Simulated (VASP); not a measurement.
# Mesh, vacuum, cutoff and functional for the (0 0 1) face of CuGePSe, part 2 of 5

How far does the level below the vacuum of the (0 0 1) face of CuGePSe depend on the numerical settings, and how far on the functional? The start is a computed cell from the Materials Project.

VASP 6.6.1, plane waves and PAW; the level of theory is named at each step.

So far, highest filled level below the vacuum (eV): step 2 (the base run) 6.21.

## 3. Another mesh, mesh points along a 3, k-mesh 3×3×1

Level of this step: LDA, no spin polarisation; plane waves and PAW (Ge_d, P, Cu, Se) (VASP).

The mesh decides how well the Fermi level or the band edge is found.

File INCAR:

```
SYSTEM = CuGePSe
PREC = Normal
ENCUT = 380
EDIFF = 1E-06
NELM = 120
ISMEAR = 0
SIGMA = 0.05
LREAL = .FALSE.
ALGO = Normal
GGA = CA
NBANDS = 44
LORBIT = 11
LWAVE = .FALSE.
LCHARG = .FALSE.
NCORE = 4
IDIPOL = 3
LDIPOL = .TRUE.
DIPOL = 0.5 0.5 0.502
LVHAR = .TRUE.
LVACPOTAV = .TRUE.
```

File POSCAR:

```
CuGePSe
1.0
    3.9076160419      0.0000000000      0.0000000000
   -1.9538080210      3.3840947606      0.0000000000
    0.0000000000      0.0000000000     25.3416781228
Ge P Cu Se
2 2 2 2
Direct
    0.3333333300      0.6666666700      0.2959551400
    0.0000000000      0.0000000000      0.5472477900
    0.6666666700      0.3333333300      0.3335213800
    0.3333333300      0.6666666700      0.5848140300
    0.6666666700      0.3333333300      0.4217168100
    0.3333333300      0.6666666700      0.6730094600
    0.0000000000      0.0000000000      0.4527522100
    0.6666666700      0.3333333300      0.7040448600
```

File KPOINTS:

```
Automatic mesh
0
Gamma
3 3 1
0 0 0
```

The projector-augmented-wave data sets are Ge_d, P, Cu and Se (PBE family, release 64).

The run is started by

```console
$ mpirun -np 4 vasp_std
```

What it wrote:

```text
[banner, memory and clock lines left out]
running    4 mpi-ranks, on    1 nodes
 distrk:  each k-point on    4 cores,    1 groups
 distr:  one band on    4 cores,    1 groups

 POSCAR found type information on POSCAR GeP CuSe
 POSCAR found :  4 types and       8 ions
 [... a notice as in an earlier step ...]

 LDA part: xc-table for (Slater(with rela. corr.)+CA(PZ))
 , standard interpolation
 POSCAR, INCAR and KPOINTS ok, starting setup
 FFT: planning ... GRIDC
 FFT: planning ... GRID_SOFT
 FFT: planning ... GRID
 WAVECAR not read
 entering main loop
       N       E                     dE             d eps       ncg     rms          rms(c)
DAV:   1     0.606776530065E+03    0.60678E+03   -0.27298E+04   344   0.183E+03
DAV:   2     0.698939169219E+02   -0.53688E+03   -0.52319E+03   268   0.480E+02
DAV:   3    -0.363930374155E+02   -0.10629E+03   -0.10413E+03   384   0.191E+02
DAV:   4    -0.432509163609E+02   -0.68579E+01   -0.67713E+01   312   0.547E+01
DAV:   5    -0.436447896916E+02   -0.39387E+00   -0.39290E+00   416   0.137E+01    0.206E+01
DAV:   6    -0.532032219010E+02   -0.95584E+01   -0.15520E+02   376   0.200E+02    0.183E+01
DAV:   7    -0.519394948340E+02    0.12637E+01   -0.14768E+02   352   0.998E+01    0.117E+01
DAV:   8    -0.402568407872E+02    0.11683E+02   -0.84372E+01   400   0.419E+01    0.702E+00
DAV:   9    -0.392355107083E+02    0.10213E+01   -0.14313E+01   388   0.487E+01    0.438E+00
DAV:  10    -0.394576393406E+02   -0.22213E+00   -0.29039E+00   400   0.265E+01    0.464E+00
DAV:  11    -0.391645075531E+02    0.29313E+00   -0.13147E+00   400   0.168E+01    0.125E+00
DAV:  12    -0.391651980461E+02   -0.69049E-03   -0.19131E-01   408   0.537E+00    0.986E-01
DAV:  13    -0.391525039343E+02    0.12694E-01   -0.10957E-01   400   0.270E+00    0.650E-01
DAV:  14    -0.391456859508E+02    0.68180E-02   -0.40459E-02   332   0.305E+00    0.230E-01
DAV:  15    -0.391452945215E+02    0.39143E-03   -0.78637E-03   356   0.675E-01    0.161E-01
DAV:  16    -0.391450585064E+02    0.23602E-03   -0.83250E-04   396   0.625E-01    0.921E-02
DAV:  17    -0.391450942583E+02   -0.35752E-04   -0.17063E-03   408   0.359E-01    0.756E-02
DAV:  18    -0.391451750645E+02   -0.80806E-04   -0.56729E-04   364   0.269E-01    0.358E-02
DAV:  19    -0.391452764014E+02   -0.10134E-03   -0.11192E-04   324   0.107E-01    0.196E-02
DAV:  20    -0.391454108082E+02   -0.13441E-03   -0.41799E-05   312   0.706E-02    0.190E-02
DAV:  21    -0.391455160901E+02   -0.10528E-03   -0.34200E-05   292   0.398E-02    0.812E-03
DAV:  22    -0.391455766389E+02   -0.60549E-04   -0.24992E-05   316   0.439E-02    0.693E-03
DAV:  23    -0.391456235067E+02   -0.46868E-04   -0.58539E-06   244   0.232E-02    0.314E-03
DAV:  24    -0.391456543694E+02   -0.30863E-04   -0.28617E-06   256   0.157E-02    0.162E-03
DAV:  25    -0.391456839270E+02   -0.29558E-04   -0.12336E-06   220   0.690E-03    0.114E-03
DAV:  26    -0.391457000628E+02   -0.16136E-04   -0.73224E-07   208   0.449E-03    0.109E-03
DAV:  27    -0.391457069211E+02   -0.68583E-05   -0.39344E-07   200   0.782E-03    0.105E-03
DAV:  28    -0.391457094664E+02   -0.25453E-05   -0.23939E-07   208   0.455E-03    0.395E-04
DAV:  29    -0.391457102997E+02   -0.83329E-06   -0.80076E-08   180   0.169E-03
 [... a notice as in an earlier step ...]

   1 F= -.39145710E+02 E0= -.39136407E+02  d E =-.186064E-01
```

Run time: 18 s. Hardware: 4 MPI ranks of AMD EPYC 7R43, shared host; peak memory 0.39 GiB.

Parts of OUTCAR (step 3):

```text
The static configuration has the point symmetry C_3v.

 Found      3 irreducible k-points:

   k-points           NKPTS =      3   k-points in BZ     NKDIM =      3   number of bands    NBANDS=     44

   NELECT =      72.0000    total number of electrons

 dipolmoment           0.000000      0.000000      0.092487 electrons x Angstroem

 E-fermi :  -0.5596

 k-point     1 :       0.0000    0.0000    0.0000
  band No.  band energies     occupation
    ...
     30      -1.9763      2.00000
     31      -1.9763      2.00000
     32      -1.5607      2.00000
     33      -0.5587      0.98046
     34      -0.5587      0.98030
     35      -0.4978      0.08060
     36      -0.2027      0.00000
     37       0.3365      0.00000
     38       0.3819      0.00000
     39       0.3819      0.00000
    ...

 k-point     2 :       0.3333   -0.0000    0.0000
  band No.  band energies     occupation
    ...
     32      -2.4955      2.00000
     33      -2.1176      2.00000
     34      -1.4524      2.00000
     35      -1.1044      2.00000
     36      -0.6862      1.99966
     37      -0.5249      0.32678
     38       0.2293      0.00000
     39       0.7068      0.00000
     40       1.6222      0.00000
     41       3.3868      0.00000
    ...

  Total       -5.2183492     -5.2183492     -4.4768609      0.0000000      0.0000000     -0.0000000
  in kB      -24.9490463    -24.9490463    -21.4039738      0.0000000      0.0000000     -0.0000000
  external PRESSURE =     -23.7673555 kB  Pullay stress =       0.0000000 kB

 POSITION                                       TOTAL-FORCE (eV/Angst)
 -----------------------------------------------------------------------------------
     -0.00000      2.25606      7.50000         0.000000      0.000000     -0.052486
      0.00000      0.00000     13.86818         0.000000      0.000000      0.470183
      1.95381      1.12803      8.45199         0.000000     -0.000000      0.405592
     -0.00000      2.25606     14.82017        -0.000000      0.000000      0.028750
      1.95381      1.12803     10.68701        -0.000000      0.000000      0.350312
     -0.00000      2.25606     17.05519        -0.000000      0.000000      0.488422
      0.00000      0.00000     11.47350         0.000000     -0.000000     -0.612759
      1.95381      1.12803     17.84168         0.000000      0.000000     -1.078015
 -----------------------------------------------------------------------------------
    total drift:                                0.000022      0.000009     -0.016951

  FREE ENERGIE OF THE ION-ELECTRON SYSTEM (eV)
  ---------------------------------------------------
  free  energy   TOTEN  =       -39.1457102997 eV

  energy  without entropy=      -39.1271038550  energy(sigma->0) =      -39.13640708

 vacuum level on the upper side and lower side of the slab         5.362         4.096

 total charge
# of ion       s       p       d       tot
------------------------------------------
    1        1.221   1.001  10.019  12.242
    2        1.154   1.101  10.054  12.309
    3        1.041   1.408   0.000   2.449
    4        1.075   1.356   0.000   2.431
    5        0.438   0.404   9.199  10.041
    6        0.441   0.425   9.141  10.007
    7        1.453   2.346   0.058   3.858
    8        1.464   2.273   0.036   3.773
--------------------------------------------------
tot          8.289  10.314  38.508  57.110

[... 6 parts as in an earlier step ...]

[... 3 further parts left out ...]
```

Numbers from this step:

* electronic cycles: 29
* free energy (TOTEN): -39.15 eV
* energy at zero smearing: -39.14 eV
* Fermi energy: -0.5596 eV
* dipole moment: 0, 0, 0.09249 e·Å
* vacuum levels: 5.362, 4.096 eV
* work functions of the upper and lower face: 5.922, 4.656 eV
* highest filled level below the vacuum: 5.922 eV

Force by atom:

```
atom  x (eV/Å)  y (eV/Å)  z (eV/Å)  size
 Ge1      0.00      0.00     -0.05  0.05
 Ge2      0.00      0.00      0.47  0.47
  P3      0.00      0.00      0.41  0.41
  P4      0.00      0.00      0.03  0.03
 Cu5      0.00      0.00      0.35  0.35
 Cu6      0.00      0.00      0.49  0.49
 Se7      0.00      0.00     -0.61  0.61
 Se8      0.00      0.00     -1.08  1.08
```

Against the base run its depth below the vacuum changes by -0.29 eV and the energy by +68.2 meV an atom.

## 4. Another mesh, mesh points along a 6, k-mesh 6×6×1

INCAR: that of step 3 with these lines changed.

```diff
@@ -14,3 +14,3 @@
 LCHARG = .FALSE.
-NCORE = 4
+KPAR = 4
 IDIPOL = 3
```

POSCAR is that of step 3.

File KPOINTS:

```
Automatic mesh
0
Gamma
6 6 1
0 0 0
```

The run is started by

```console
$ mpirun -np 4 vasp_std
```

What it wrote:

```text
[banner, memory and clock lines left out]
running    4 mpi-ranks, on    1 nodes
[...]
[... a notice as in an earlier step ...]

 LDA part: xc-table for (Slater(with rela. corr.)+CA(PZ))
 , standard interpolation
 POSCAR, INCAR and KPOINTS ok, starting setup
[...]
entering main loop
       N       E                     dE             d eps       ncg     rms          rms(c)
DAV:   1     0.636193913547E+03    0.63619E+03   -0.27019E+04   788   0.182E+03
DAV:   2     0.760327813362E+02   -0.56016E+03   -0.54386E+03   628   0.502E+02
DAV:   3    -0.356912718506E+02   -0.11172E+03   -0.10972E+03   888   0.197E+02
DAV:   4    -0.434665965592E+02   -0.77753E+01   -0.76692E+01   752   0.584E+01
[...]
DAV:  28    -0.396831450402E+02   -0.41501E-05   -0.33924E-07   444   0.575E-03    0.971E-04
DAV:  29    -0.396831460496E+02   -0.10094E-05   -0.19023E-07   452   0.464E-03    0.325E-04
DAV:  30    -0.396831464550E+02   -0.40542E-06   -0.61142E-08   396   0.196E-03
 [... a notice as in an earlier step ...]

   1 F= -.39683146E+02 E0= -.39679477E+02  d E =-.733907E-02
```

Run time: 45 s. Hardware: 4 MPI ranks; peak memory 0.8 GiB; 3 min of CPU time.

OUTCAR, selected parts (step 4):

```text
  Total       -7.3782860     -7.3782860     -3.4009118      0.0000000      0.0000000      0.0000000
  in kB      -35.2757532    -35.2757532    -16.2598369      0.0000000      0.0000000      0.0000000
  external PRESSURE =     -28.9371144 kB  Pullay stress =       0.0000000 kB

 POSITION                                       TOTAL-FORCE (eV/Angst)
 -----------------------------------------------------------------------------------
     -0.00000      2.25606      7.50000         0.000000      0.000000     -0.213472
      0.00000      0.00000     13.86818        -0.000000      0.000000      0.197306
      1.95381      1.12803      8.45199        -0.000000     -0.000000      0.512254
     -0.00000      2.25606     14.82017        -0.000000      0.000000      0.297687
      1.95381      1.12803     10.68701         0.000000      0.000000      0.313626
     -0.00000      2.25606     17.05519        -0.000000      0.000000      0.293002
      0.00000      0.00000     11.47350         0.000000      0.000000     -0.569237
      1.95381      1.12803     17.84168         0.000000     -0.000000     -0.831165
 -----------------------------------------------------------------------------------
    total drift:                                0.000022      0.000009     -0.016863

  FREE ENERGIE OF THE ION-ELECTRON SYSTEM (eV)
  ---------------------------------------------------
  free  energy   TOTEN  =       -39.6831464550 eV

  energy  without entropy=      -39.6758073859  energy(sigma->0) =      -39.67947692

[... 1 part as in an earlier step ...]

[... 2 further parts left out ...]
[key lines of the parts left out:]
E-fermi :  -0.7675
```

Against the base run its depth below the vacuum changes by -0.01 eV and the energy by +0.4 meV an atom.

## 5. Another mesh, mesh points along a 12, k-mesh 12×12×1

INCAR is that of step 4.

POSCAR is that of step 4.

File KPOINTS:

```
Automatic mesh
0
Gamma
12 12 1
0 0 0
```

The run is started by

```console
$ mpirun -np 4 vasp_std
```

What it wrote:

```text
[... set-up lines as in an earlier step ...]
 entering main loop
       N       E                     dE             d eps       ncg     rms          rms(c)
DAV:   1     0.628649125107E+03    0.62865E+03   -0.27045E+04  2156   0.183E+03
DAV:   2     0.714915269229E+02   -0.55716E+03   -0.54069E+03  1700   0.509E+02
DAV:   3    -0.355481660053E+02   -0.10704E+03   -0.10495E+03  2360   0.192E+02
DAV:   4    -0.434467376926E+02   -0.78986E+01   -0.77953E+01  2112   0.588E+01
[...]
DAV:  27    -0.396866116851E+02   -0.34388E-05   -0.23292E-07  1220   0.278E-03    0.104E-03
DAV:  28    -0.396866129893E+02   -0.13041E-05   -0.29009E-07  1152   0.566E-03    0.482E-04
DAV:  29    -0.396866136568E+02   -0.66749E-06   -0.10868E-07  1064   0.376E-03
 [... a notice as in an earlier step ...]

   1 F= -.39686614E+02 E0= -.39683881E+02  d E =-.546527E-02
```

The job ended after 97 s (4 MPI ranks; peak memory 1.1 GiB).

OUTCAR, selected parts (step 5):

```text
  Total       -7.7065654     -7.7065654     -2.5078721      0.0000000     -0.0000000     -0.0000000
  in kB      -36.8452648    -36.8452648    -11.9901936      0.0000000     -0.0000000     -0.0000000
  external PRESSURE =     -28.5602411 kB  Pullay stress =       0.0000000 kB

 POSITION                                       TOTAL-FORCE (eV/Angst)
 -----------------------------------------------------------------------------------
     -0.00000      2.25606      7.50000         0.000000      0.000000     -0.246742
      0.00000      0.00000     13.86818        -0.000000      0.000000      0.191866
      1.95381      1.12803      8.45199        -0.000000      0.000000      0.558431
     -0.00000      2.25606     14.82017        -0.000000      0.000000      0.216786
      1.95381      1.12803     10.68701        -0.000000     -0.000000      0.277335
     -0.00000      2.25606     17.05519         0.000000      0.000000      0.253036
      0.00000      0.00000     11.47350         0.000000      0.000000     -0.635685
      1.95381      1.12803     17.84168        -0.000000      0.000000     -0.615027
 -----------------------------------------------------------------------------------
    total drift:                                0.000022      0.000009     -0.016772

  FREE ENERGIE OF THE ION-ELECTRON SYSTEM (eV)
  ---------------------------------------------------
  free  energy   TOTEN  =       -39.6866136568 eV

  energy  without entropy=      -39.6811483837  energy(sigma->0) =      -39.68388102

[... 1 part as in an earlier step ...]

[... 2 further parts left out ...]
[key lines of the parts left out:]
E-fermi :  -0.7371
```

Against the base run its depth below the vacuum changes by -0.01 eV and the energy by -0.2 meV an atom.

## 6. Side by side

Times are for 4 MPI ranks of AMD EPYC 7R43, shared host. The series side by side:

```
no.  mesh points along a  highest filled level below the vacuum (eV)  energy at zero smearing (eV)  time  memory (GiB)
  1                    3                                       5.922                        -39.14  18 s          0.39
  2                    6                                       6.197                        -39.68  45 s           0.8
  3                   12                                       6.204                        -39.68  97 s           1.1
```

(Continued in part 3 of 5.)

[Lines on the potential files, build, host, timing and source positions are cut from VASP's logs without a mark.]

[Logs are printed without paths, hosts, clocks, repeated set-up lines and the standing remarks that a program may print on its own settings, such as how far it seeks lower states.]

[Hosts, paths, dates, database ids (printed as entryN), source tags and the programs' standing remarks are cut or masked in the printed files.]

[In band tables of VASP the shares of atoms and orbitals are scaled to a sum of 1 inside the atoms' spheres.]

[Runs that stopped without an error message from VASP are left out.]

[VASP counts the dipole in electrons times Å, so a positive number points the physical dipole along −c.]
